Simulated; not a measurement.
The calculation used an electronic-structure code, DFT PBE, scalar-relativistic, plane waves, PAW. Several structures of PdPt₃S₈ were relaxed, and the powder pattern of one of them was computed from 10° to 70° in 2θ (λ = 1.5406 Å; lines under 1 % are left out).

Cu Kα1 powder pattern (kinematic, no thermal factors).
2θ (°) (relative intensity): 15.91 (1), 16.17 (1), 19.04 (100), 24.62 (20), 24.70 (20), 24.73 (20), 24.79 (20), 25.00 (3), 29.69 (2), 29.82 (2), 32.14 (19), 32.68 (19), 33.66 (1), 36.53 (2), 36.78 (11), 36.94 (10), 36.99 (10), 37.13 (10), 37.45 (1), 37.49 (12), 37.53 (1), 37.76 (12), 37.99 (12), 38.19 (12), 38.63 (9), 42.03 (1), 43.81 (2), 46.48 (6), 46.50 (6), 50.48 (5), 50.66 (5), 50.71 (5), 50.84 (5), 50.90 (5), 51.30 (5), 51.31 (5), 51.62 (4), 52.89 (5), 52.95 (5), 53.06 (5), 53.08 (5), 53.62 (5), 53.68 (5), 53.75 (5), 53.78 (5), 54.31 (5), 54.50 (5), 54.56 (5), 54.74 (5), 59.48 (2), 60.23 (3), 60.35 (3), 60.66 (3), 60.74 (3), 60.91 (3), 61.07 (3), 61.25 (3), 61.37 (3), 61.66 (3), 61.95 (3), 62.04 (3), 62.29 (3), 68.98 (2), 69.35 (2), 69.49 (2), 69.74 (2)

Question: Which structure gives it?
A.

Space group P-3m1 (No. 164). a = 3.572 Å, b = 3.572 Å, c = 25.852 Å, α = 90.00°, β = 90.00°, γ = 120.00°
```
atom  site  symmetry       x       y       z
  Pd    1a      -3m. 0.0000  0.0000  0.0000
  Pt    2c       3m. 0.0000  0.0000  0.2484
  Pt    1b      -3m. 0.0000  0.0000  0.5000
   S    2d       3m. 0.6667  0.3333  0.2008
   S    2d       3m. 0.6667  0.3333  0.4524
   S    2d       3m. 0.6667  0.3333  0.7040
   S    2d       3m. 0.6667  0.3333  0.9524
```

B.

Space group P-1 (No. 2). a = 5.477 Å, b = 5.565 Å, c = 9.317 Å, α = 89.56°, β = 89.67°, γ = 89.97°
```csv
atom,site,symmetry,x,y,z
Pd,1a,-1,0.0000,0.0000,0.0000
Pt,1f,-1,0.5000,0.0000,0.5000
Pt,1e,-1,0.5000,0.5000,0.0000
Pt,1g,-1,0.0000,0.5000,0.5000
S,2i,1,0.8926,0.8868,0.4316
S,2i,1,0.6053,0.1145,0.9313
S,2i,1,0.3913,0.6132,0.5684
S,2i,1,0.1072,0.3875,0.0680
```

C.

Space group P2/m (No. 10). a = 6.188 Å, b = 3.573 Å, c = 12.636 Å, α = 90.00°, β = 90.05°, γ = 90.00°
```
atom  site  symmetry       x       y       z
  Pd    1c       2/m  0.0000  0.0000  0.5000
  Pt    1a       2/m  0.0000  0.0000  0.0000
  Pt    1e       2/m  0.5000  0.5000  0.0000
  Pt    1h       2/m  0.5000  0.5000  0.5000
   S    2m         m  0.3335  0.0000  0.0973
   S    2m         m  0.3344  0.0000  0.5973
   S    2n         m  0.8335  0.5000  0.0973
   S    2n         m  0.8327  0.5000  0.5974
```

Answer: B. Its strongest line, at 2θ = 19.04°, has d = λ/(2 sin θ) = 4.658 Å and is the (0 0 2) reflection of the conventional P-1 cell with a = 5.477 Å, b = 5.565 Å, c = 9.317 Å, α = 89.6°, β = 89.7°, γ = 90.0°. The others have their strongest lines at 13.7° (A); 14.0° (C).

The cells needn't be stable.
